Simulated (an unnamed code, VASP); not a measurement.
# One calculation of AlP, two programs

File INCAR:

```
ALGO = Fast ; DIPOL = 0.5 0.5 0.257
EDIFF = 1E-6 ; ENCUT = 520
GGA = PE ; IDIPOL = 3
ISIF = 2 ; ISMEAR = 0
IVDW = 12 ; LASPH = T
LCHARG = T ; LDIPOL = T
LELF = T ; LREAL = F
LVACPOTAV = T ; LVHAR = T
LWAVE = F ; NBANDS = 11
NELM = 100 ; PREC = Accurate
SIGMA = 0.05
```

The input KPOINTS:

```
k-points
0
Gamma
  9 9 1
```

The input POSCAR:

```
AlP
1.0
    3.9268567194      0.0000000000      0.0000000000
   -1.9634283597      3.4007576761      0.0000000000
    0.0000000000      0.0000000000     17.5035401917
Al P
1 1
Direct
    0.3333333333      0.6666666667      0.2570908485
    0.6666666667      0.3333333333      0.2571919764
```

Input for the unnamed code:

```yaml
crystal:
  lattice:
    - [3.9268567194, 0.0, 0.0]
    - [-1.9634283597, 3.4007576761, 0.0]
    - [0.0, 0.0, 17.5035401917]
  atoms:
    - { symbol: Al, position: [0.3333333333, 0.6666666667, 0.2570908485] }
    - { symbol: P, position: [0.6666666667, 0.3333333333, 0.2571919764] }
basis:
  ecutwfc: 420
kpoints:
  mp_grid: { grid: [9, 9, 1] }
hamiltonian:
  xc: pbe
  dispersion: d3bj
scf:
  occupations: { method: gaussian, width: 0.05 }
output:
  forces: true
  eigenvalues: true
efield:
  axis: 3
  dipole_correction: true
  ramp_width: 0.04
```

Alike in both runs: task single point; functional PBE; dispersion D3(BJ); k mesh 9 × 9 × 1; occupations gaussian, width 0.05 eV; no spin polarisation.

|  | VASP | unnamed code |
| --- | --- | --- |
| version | VASP 6.6.1 | unnamed code |
| potentials or method | VASP PAW PBE potentials, release 64 (Al, P) | scalar-relativistic, plane waves, PAW |
| plane-wave cutoff (eV) | 520 | 420 |
| valence electrons in the cell | 8 | 8 |

```tsv
	VASP	unnamed code	unnamed code less VASP
gap on the k mesh at the Fermi level (eV)	2.39	2.39	-0.006
least direct gap on the mesh (eV)	2.67	2.67	0.000
```

The functional is the same, so the differences come from potentials, cutoffs and numerics.

Run times:

- unnamed code: 1.6 s of wall time on 1 thread of an Intel Xeon 6975P-C (Granite Rapids), started by `dft run input.yaml --threads 1 --pin off --max-ram 3072MiB --backend cpu --events-out ev --progress --plain --runs-dir out`.

Each run was timed once on a host shared with other jobs, which can slow it. A run may also have computed things that aren't shown. The unnamed code was a development build.
